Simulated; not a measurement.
Structure: GaSb (honeycomb monolayer), at its r2SCAN minimum. In-plane lattice: a = 4.326 Å, b = 4.326 Å, γ = 120.0°; thickness between the outer nuclei 0.65 Å. Ga has 3 Sb at 2.58 Å; Sb has 3 Ga at 2.58 Å.

5 runs of a plane-wave code on this cell differ in the functional (and in the settings that go with it). Levels are in eV from each run's valence top; v1 is the last filled band, c1 the first empty one.

Run A, mean stress 0.0 N/m (compression positive):
```
point      v5     v3     v1    c1    c2    c3
    Γ  -14.94  -2.49  -0.06  1.32  3.46  4.53
    M  -14.91  -6.00  -0.54  1.57  2.58  6.29
    K  -14.91  -6.16   0.00  1.53  5.20  6.45
```

Run B, mean stress -0.8 N/m (compression positive):
```
point      v5     v3     v1    c1    c2    c3
    Γ  -14.60  -2.49  -0.07  0.76  3.09  4.21
    M  -14.58  -5.89  -0.56  1.31  2.19  5.77
    K  -14.58  -6.04   0.00  1.30  4.75  5.85
```

Run C, mean stress -0.4 N/m (compression positive):
```
point      v5     v3     v1    c1    c2    c3
    Γ  -17.71  -2.78  -0.11  2.44  4.45  5.77
    M  -17.69  -6.60  -0.60  2.62  3.69  7.24
    K  -17.69  -6.77   0.00  2.62  6.26  7.91
```

Run D, mean stress -0.2 N/m (compression positive):
```
point      v5     v3     v1    c1    c2    c3
    Γ  -16.05  -2.61  -0.08  1.76  3.85  5.02
    M  -16.03  -6.25  -0.57  1.98  3.02  6.67
    K  -16.02  -6.41   0.00  1.95  5.62  7.03
```

Run E, mean stress +0.8 N/m (compression positive):
```
point      v5     v3     v1    c1    c2    c3
    Γ  -14.48  -2.44  -0.06  0.92  3.07  4.24
    M  -14.46  -5.83  -0.54  1.36  2.27  5.76
    K  -14.46  -5.98   0.00  1.35  4.81  5.94
```

**Question.** Match the runs to LDA, PBE, r2SCAN, r2SCANh, r2SCAN0.

**Answer.** A is r2SCAN, B is LDA, C is r2SCAN0, D is r2SCANh, E is PBE. In order of the gap: LDA 0.76, PBE 0.92, r2SCAN 1.32, r2SCANh 1.76, r2SCAN0 2.44 eV.

Spin-unpolarised throughout. Whether this structure exists isn't addressed.

No spin-orbit coupling is included; it can move band edges with weight on the heavy atoms by tenths of an eV.

The program warns that its thresholds are loose for a hybrid's stress.

The meshes of the hybrids are coarse, so their gaps aren't converged to the digits shown.

Wall times with 2 atoms in the input: r2SCAN relaxation, 6.4 s on one NVIDIA H100 GPU, with 2 threads; PBE relaxation, 6.6 s on one NVIDIA H100 GPU, with 2 threads; LDA single point, 7.3 s on 2 threads; PBE band structure, 9.7 s on 2 threads; r2SCAN single point, 15 s on 2 threads; r2SCANh single point, 38 s on one NVIDIA H100 GPU, with 2 threads; r2SCAN0 single point, 46 s on one NVIDIA H100 GPU, with 2 threads. They ran on 2 threads of AMD EPYC 7R13 (Zen 3), plus one NVIDIA H100 GPU for 4 of the runs. The times give a sense of scale, and aren't a controlled comparison. The hosts were shared, and the program was a development build.
